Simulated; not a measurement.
Theory: DFT PBE, scalar-relativistic, plane waves, PAW. All cells share a 420 eV cutoff and Γ-centred k meshes spaced at most about 0.3 Å⁻¹ (2π included). No spin polarisation.

Temperature and zero-point effects are left out.

Compare these two cells of Cd₃Hg₂S₅, each relaxed at this level.

A.

```
CELL_PARAMETERS angstrom
-2.10587 2.10587 14.85160
2.10587 -2.10587 14.85160
2.10587 2.10587 -14.85160
ATOMIC_POSITIONS crystal
Cd 0.70041 0.70041 0.00000
Cd 0.29959 0.29959 0.00000
Cd 0.50000 0.50000 0.00000
Hg 0.89978 0.89978 0.00000
Hg 0.10022 0.10022 0.00000
S 0.25000 0.75000 0.50000
S 0.84899 0.34899 0.50000
S 0.45059 0.95059 0.50000
S 0.04942 0.54941 0.50000
S 0.65101 0.15101 0.50000
```

B.

```
CELL_PARAMETERS angstrom
2.10530 1.21550 17.16962
-2.10530 1.21550 17.16962
0.00000 -2.43099 17.16962
ATOMIC_POSITIONS crystal
Cd 0.00036 0.00036 0.00036
Cd 0.39994 0.39994 0.39994
Cd 0.79939 0.79939 0.79939
Hg 0.19970 0.19970 0.19970
Hg 0.60049 0.60049 0.60049
S 0.05027 0.05027 0.05027
S 0.44980 0.44980 0.44980
S 0.84926 0.84926 0.84926
S 0.24995 0.24995 0.24995
S 0.65084 0.65084 0.65084
```

Question: Which arrangement of the elements on these sites is preferred, and by what margin?

Answer: They are level within the accuracy (1 meV/atom apart, with B the lower in these runs). The two share one framework of sites and differ in which element sits where. A has Cd and Hg ordered on zinc blende sites, space group I-4m2 (No. 119), 26.3 Å³/atom and a gap of 0.37 eV on its mesh; B has Cd and Hg ordered on zinc blende sites, space group R3m (No. 160), 26.4 Å³/atom and a gap of 0.19 eV. Counting S atoms around Cd and Hg (those within 1.25 times the shortest such distance or 1.15 times the sum of covalent radii, 1.27 where that leaves under three), A and B both have Cd 4, Hg 4. Both come from invented guesses. Shaken at random and relaxed again, A came back. Shaken at random and relaxed again, B came back.

These runs have no spin–orbit coupling, which can matter for Hg. Kohn–Sham gaps at this level usually fall short of measured ones. The missing spin–orbit coupling can work the other way here.
